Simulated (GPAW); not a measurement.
The system is DyTe.

```
CELL_PARAMETERS angstrom
0.00000 3.04600 3.04600
3.04600 0.00000 3.04600
3.04600 3.04600 0.00000
ATOMIC_POSITIONS crystal
Dy 0.50000 0.50000 0.50000
Te 0.00000 0.00000 0.00000
```

The cell comes from a database or a generator and needn't be the stable form of this composition.

Base run:

| Item | Value |
| --- | --- |
| Program | GPAW 26.7.0 |
| Functional | PBE |
| Potentials or basis | GPAW PAW data sets (gpaw-data 1.2.1) |
| Cutoff | 800 eV |
| Basis | pw |
| k mesh | 5 × 5 × 5 |
| Occupations | gaussian, width 0.05 eV |
| Spin | no spin polarisation |
| Hubbard terms | Dy f U = 5 eV |

Its results: band gap on the k mesh none (metal or under the smearing width); pressure 7.6 GPa.

Question: The run is repeated on the same cell with these changes: spin from no spin polarisation to collinear spin, ferromagnetic start; hubbard terms from Dy f U = 5 eV to Dy f U = 2 eV. What comes out?

Answer: Band gap on the k mesh none (metal or under the smearing width); pressure 5.9 GPa; net moment 4.38 μB per cell; site moments Dy +4.40; Te -0.01 μB.

Several settings changed at once, so the effect can't be laid on one alone.

Caveats: one-centre terms of the f shell are cut off; U without spin polarisation on a metal has little footing (some runs); the magnetic or orbital state may not be the lowest (some runs); spin-orbit coupling is left out, which moves the levels of the heavy elements (some runs).

Of two timed runs behind this (PBE+U single point; inputs of 2 atoms), the shorter took 23 s of wall time and the longer 59 s, on one thread of Arm Neoverse V2. The hosts were shared, so the times are rough.
